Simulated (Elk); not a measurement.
Fractional nuclear charges stand for the mean of neighbouring elements (the virtual-crystal approximation); no such atom exists.

Elk 11.2.3 (with local patches), all-electron APW+lo, PBE, scalar-relativistic bands, R·Kmax = 7.5, lmax = 8, energies extrapolated to zero smearing, Fermi–Dirac smearing of 0.082 eV, spheres of 2.20 bohr, meshes bcc 19×19×19, fcc 18×18×18, hcp 17×17×10; all structures at 11.37 Å³/atom, hcp at c/a = 1.62. For eight real non-magnetic metals such differences agreed with a second LAPW code within 2 meV/atom on the same meshes, but the meshes themselves leave up to 10 meV/atom. N(EF) comes from the interpolated density of states. The volume was set, not relaxed. Ferromagnetic starts of bcc and fcc and hcp fell back to the non-magnetic state.

```tsv
structure	E − E(bcc, no spin) (meV/atom)	N(EF), interpolated DOS (states/eV/atom)
bcc	0.0	1.20
fcc	-44.7	1.57
hcp	-28.3	1.67
```

**Question.** Which nuclear charge gives this table?

**Answer.** Z = 28.45, between Ni and Cu. Other candidates weren't computed, and some may come near.

Time and hardware: 3 timed runs behind this took 21 to 50 s of wall time each, on one thread of Arm Neoverse V1. Launch command: `OMP_NUM_THREADS=1 elk`. The hosts were shared, so the times are rough.
